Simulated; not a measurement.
## Relaxing arsenic (hcp)

Computed with DFT, revPBE, plane waves (420 eV) with PAW, scalar-relativistic. (PAW data from PBE, frozen cores regenerated.)

k-point mesh 12×12×7, Fermi-Dirac smearing 0.1 eV, no spin polarisation. Cell and atoms relax.

Starting structure:

```
As
1.0
     2.95798    0.00000    0.00000
    -1.47899    2.56169    0.00000
     0.00000    0.00000    4.83038
As
2
Direct
  0.33333 0.66667 0.25000
  0.66667 0.33333 0.75000
```

**Question.** What cell does the relaxation end in?

**Answer.** P6_3/mmc with a = 3.092 Å, c = 4.716 Å (c/a = 1.525); 19.53 Å³ per atom against 18.30 at the start (6.7 %).

**Question.** How much energy does the relaxation gain?

**Answer.** 27.1 meV per atom.

The revPBE relaxation behind this (2 atoms in its input) needed 13 s of wall time on 2 threads of Arm Neoverse V1. The host was shared with other jobs. The program was a development build.
